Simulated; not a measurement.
All numbers below come from DFT PBE, scalar-relativistic, plane waves, PAW. All cells share a 420 eV cutoff and Γ-centred k meshes spaced at most about 0.3 Å⁻¹ (about 0.25 or finer for metals, 2π included). No spin polarisation.

Each guess is relaxed in cell and atoms at zero pressure, on a coarse mesh first where it starts far from rest and then on a converged one. The steps can't lower the symmetry of the start, but it can rise. Energies are static (0 K, no zero-point motion).

Two unrelaxed guesses for Al4Ni:

A. (collinear spin from parallel moments)

```yaml
crystal:
  lattice:
    - [-2.58939, 2.58939, 2.58939]
    - [2.58939, -2.58939, 2.58939]
    - [2.58939, 2.58939, -2.58939]
  atoms:
    - { symbol: Al, position: [0.00000, 0.00000, 0.50000] }
    - { symbol: Al, position: [0.50000, 0.00000, 0.00000] }
    - { symbol: Al, position: [0.50000, 0.50000, 0.50000] }
    - { symbol: Al, position: [0.00000, 0.50000, 0.00000] }
    - { symbol: Ni, position: [0.00000, 0.00000, 0.00000] }
```

B. (collinear spin from parallel moments)

```yaml
crystal:
  lattice:
    - [4.20020, 0.00000, 0.00000]
    - [0.00000, 4.20020, 0.00000]
    - [0.00000, 0.00000, 4.20020]
  atoms:
    - { symbol: Al, position: [0.00000, 0.00000, 0.00000] }
    - { symbol: Al, position: [0.50000, 0.50000, 0.00000] }
    - { symbol: Al, position: [0.50000, 0.00000, 0.50000] }
    - { symbol: Al, position: [0.00000, 0.50000, 0.50000] }
    - { symbol: Ni, position: [0.50000, 0.50000, 0.50000] }
```

Task: Do they relax into the same structure? If not, which is lower?

Result: No. A ends lower, by 138 meV/atom. A: Im-3m at 13.9 Å³/atom → Im-3m at 17.5 Å³/atom; B: Pm-3m at 14.8 Å³/atom → Pm-3m at 18.4 Å³/atom. Counting all near atoms (those within 1.25 times the shortest distance at each site; a plus sign parts nearer from farther groups; a slash parts the counts of unlike sites), the end of A has Al 2+6, Ni 8 and the end of B has Al 2/12+8, Ni 6. End of A. Conventional cell: a = 5.594 Å. Al has 2 Ni at 2.42 Å and 6 Al at 2.80 Å; Ni has 8 Al at 2.42 Å. End of B. Conventional cell: a = 4.512 Å. Al on a site of symmetry m-3m has 12 Al at 3.19 Å; around Al on a site of symmetry 4/mmm lie 2 Ni at 2.26 Å and 12 Al at 3.19 Å; Ni has 6 Al at 2.26 Å.

Ends held by symmetry can be saddle points. Neither end is the lowest form computed: that has space group P4/nmm (No. 129) and lies 147 meV/atom below the better end. A magnetic state wasn't ruled out in cells without spin, among them Im-3m. Some candidate types were left out of the draw beforehand, so a known form may be missing.
